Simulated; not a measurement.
**Zincblende SiGe, cell of 2 atoms**

Aim: the perfect cell at several levels of theory (PBEsol, HSE06 and r²SCAN), as the reference that defects and stacks are counted from.

Program: an electronic-structure code, PAW, plane waves. These are calculated values, not measurements.

### Step 1. The system as built

2 atoms (1 Si, 1 Ge); a = 3.917 Å, b = 3.917 Å, c = 3.917 Å, α = 60.00°, β = 60.00°, γ = 60.00°.

The runs, in order: (2) PBEsol single point at a 8×8×8 mesh, on 7 threads of Arm Neoverse-V2; (3) HSE06 single point at a 8×8×8 mesh, on 7 threads of Arm Neoverse-V2; (4) r²SCAN single point at a 8×8×8 mesh, on 7 threads of Arm Neoverse-V2.

### Step 2. PBEsol single point

Input file in.yaml:

```yaml
crystal:
  lattice:
    - [0.000000, 2.769874, 2.769874]
    - [2.769874, 0.000000, 2.769874]
    - [2.769874, 2.769874, 0.000000]
  atoms:
    - { symbol: Si, position: [0.000000, 0.000000, 0.000000] }
    - { symbol: Ge, position: [0.250000, 0.250000, 0.250000] }
kpoints:
  mp_grid: { grid: [8, 8, 8] }
  band_path: { path: [VBM, CBM], npoints: 2 }
hamiltonian:
  xc: pbesol
scf:
  occupations: { method: fermi_dirac, width: 0.01 }
output:
  forces: true
  eigenvalues: true
  stress: true
  populations: true
```

The run is started by

```bash
> dft run in.yaml --threads 7 --pin off --max-ram 13300MiB --runs-dir r --events-out ev --progress --plain
```

From the report of the run (the log itself wasn't saved):

| item | value |
| --- | --- |
| plane waves | 869 |
| k points | 29 |
| bands | 13 |
| electrons | 18 |
| SCF iterations | 6 |
| free energy (eV) | -4874.9505 |
| E at zero smearing (eV) | -4874.9505 |
| Fermi energy (eV) | 7.669 |
| largest force (eV/Å) | 0.000 on atom 1 |
| pressure (GPa) | 0.00 |

Wall time 1.7 s (7 threads of Arm Neoverse-V2, shared host); peak memory 0.5 GiB.

At a 8×8×8 mesh the filled levels end at 7.423 eV and the empty ones begin at 7.925 eV, a spacing of 0.50 eV.

Between the zone's band edges, which the band path joins, the gap is 0.461 eV.

### Step 3. Single point with HSE06

Edit in.yaml of step 2 so:

```diff
@@ -12,3 +12,3 @@
 hamiltonian:
-  xc: pbesol
+  xc: hse06
 scf:
@@ -18,3 +18,2 @@
   eigenvalues: true
-  stress: true
   populations: true
```

The run is started by

```bash
> dft run in.yaml --threads 7 --pin off --max-ram 13300MiB --runs-dir r --events-out ev --progress --plain
```

From the report of the run (the log itself wasn't saved):

| item | value |
| --- | --- |
| plane waves | 869 |
| k points | 29 |
| bands | 13 |
| electrons | 18 |
| SCF iterations | 11 |
| outer exchange loops | 2 |
| free energy (eV) | -4932.1083 |
| E at zero smearing (eV) | -4932.1083 |
| Fermi energy (eV) | 7.745 |
| largest force (eV/Å) | 0.000 on atom 1 |

It took 11 min on 7 threads of Arm Neoverse-V2, shared host; peak memory 3 GiB.

At a 8×8×8 mesh the filled levels end at 7.186 eV and the empty ones begin at 8.310 eV, a spacing of 1.12 eV.

Between the zone's band edges, which the band path joins, the gap is 1.087 eV.

### Step 4. Single point with r²SCAN

Edit in.yaml of step 3 so:

```diff
@@ -12,3 +12,3 @@
 hamiltonian:
-  xc: hse06
+  xc: r2scan
 scf:
```

The run is started by

```bash
> dft run in.yaml --threads 7 --pin off --max-ram 13300MiB --runs-dir r --events-out ev --progress --plain
```

Only the run's report was kept, not its log:

| item | value |
| --- | --- |
| plane waves | 1067 |
| k points | 29 |
| bands | 13 |
| electrons | 18 |
| SCF iterations | 6 |
| free energy (eV) | -4941.9412 |
| E at zero smearing (eV) | -4941.9412 |
| Fermi energy (eV) | 7.776 |
| largest force (eV/Å) | 0.000 on atom 1 |

Wall time 1.7 s (7 threads of Arm Neoverse-V2, shared host); peak memory 0.6 GiB.

At a 8×8×8 mesh the filled levels end at 7.378 eV and the empty ones begin at 8.181 eV, a spacing of 0.80 eV.

Between the zone's band edges, which the band path joins, the gap is 0.769 eV.

### Step 5. Summary of results

```
 level                    time  top filled to lowest empty (eV)  gap over the zone (eV)  energy (eV/atom)  pressure (GPa)
PBEsol   1.7 s (7 CPU threads)                             0.50                    0.46        -2437.4752            0.00
 HSE06  11 min (7 CPU threads)                             1.12                    1.09        -2466.0541               -
r²SCAN   1.7 s (7 CPU threads)                             0.80                    0.77        -2470.9706               -
```

**In words.** At the same k points, PBEsol gives a spacing 0.62 eV smaller and r²SCAN gives a spacing 0.32 eV smaller than the 1.12 eV of HSE06. Spin–orbit coupling is left out, which matters for the band edges of the heavier elements here.
